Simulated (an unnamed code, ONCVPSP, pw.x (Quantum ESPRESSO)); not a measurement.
From atom to crystal: ONCV potential for C (Z = 6)

```
Element                 : C (Z = 6)
Generator               : ONCVPSP 4.0.1.1 (patched build)
Type                    : optimised norm-conserving Vanderbilt (ONCV)
Functional              : PBEsol
Relativity              : scalar-relativistic
Frozen core             : [He]
Valence charge          : 4
Reference configuration : 2s1.75 2p2.25
Partial waves           : 2s: rc 1.20 bohr, ncon 3, nbas 8, qcut 6.6 1/bohr, 1 projector; 2p: rc 2.70 bohr, ncon 5, nbas 9, qcut 6.2 1/bohr, 2 projectors, debl 1 Ha; d scattering state at 0.44 Ha: rc 2.90 bohr, ncon 4, nbas 7, qcut 3.8 1/bohr, 3 projectors, debl 0.5 Ha
Local potential         : polynomial inside 1.05 bohr (lpopt 5, dvloc0 0 Ha)
Core correction         : Teter function, fcfact 4.75, rcfact 1.4
```

Atomic tests: cutoffs needed: 16 Ha and 22 Ha (the cutoffs (Ha) at which the residual kinetic energy of the hardest occupied pseudo-wave falls to 1 and 0.1 mHa per electron); ghost test: no bound ghost flagged; no localised positive-energy state flagged; largest excitation error: +596 meV (all-electron minus pseudo) for 2s2 2p0, out of 4 test configurations.

Crystal test: diamond C in pw.x 7.5, no spin, 13³ k-points, Fermi–Dirac smearing 0.01 Ry, cutoffs 55/220 Ry. The reference is all-electron LAPW (unnamed code) with the same functional, mesh and smearing; V0 and B0 come from Birch–Murnaghan fits to the pressures at five volumes. Errors are pseudo minus all-electron; Δ is the rms difference of the E(V) curves that follow from these fits, minima aligned, over ±6 % about the mean V0. Mesh and smearing are coarse, so the numbers serve the comparison and aren't converged zero-temperature values; the lattice is a test structure that the element need not adopt.

All-electron: a0 = 3.554 Å (V0 = 5.61 Å³/atom), B0 = 450.3 GPa.

Problem. How far does the potential miss the all-electron equation of state?

Solution. mean pressure error (GPa): -71.57. The pressure does not cross zero within the volumes sampled, so no fit is given. The largest radius (2.90 bohr) exceeds half the bond length (1.45 bohr), so the spheres overlap, which is one possible source of error among others. This is a poor potential for the solid.

| V (Å³/atom) | P all-electron (GPa) | P pseudo (GPa) |
| --- | --- | --- |
| 5.318 | 26.60 | -58.19 |
| 5.458 | 13.07 | -64.48 |
| 5.598 | 1.03 | -69.94 |
| 5.738 | -9.69 | -74.67 |
| 5.878 | -19.23 | -78.77 |

Problem. At the middle volume, how do free energy and pressure move when the wave cutoff is lowered (ecutrho kept at four times it)?

Solution.

```tsv
cutoff (Ry)	shift of F (meV/atom)	shift of P (GPa)
25	+182.0	-15.36
33	+34.4	-4.84
44	+1.5	-0.38
```

The run at the middle volume (84 k-points, 7 iterations) took about 3.9 s on one core of a shared host (Intel(R) Xeon(R) 6975P-C, 192 threads, 378 GiB, load 90).
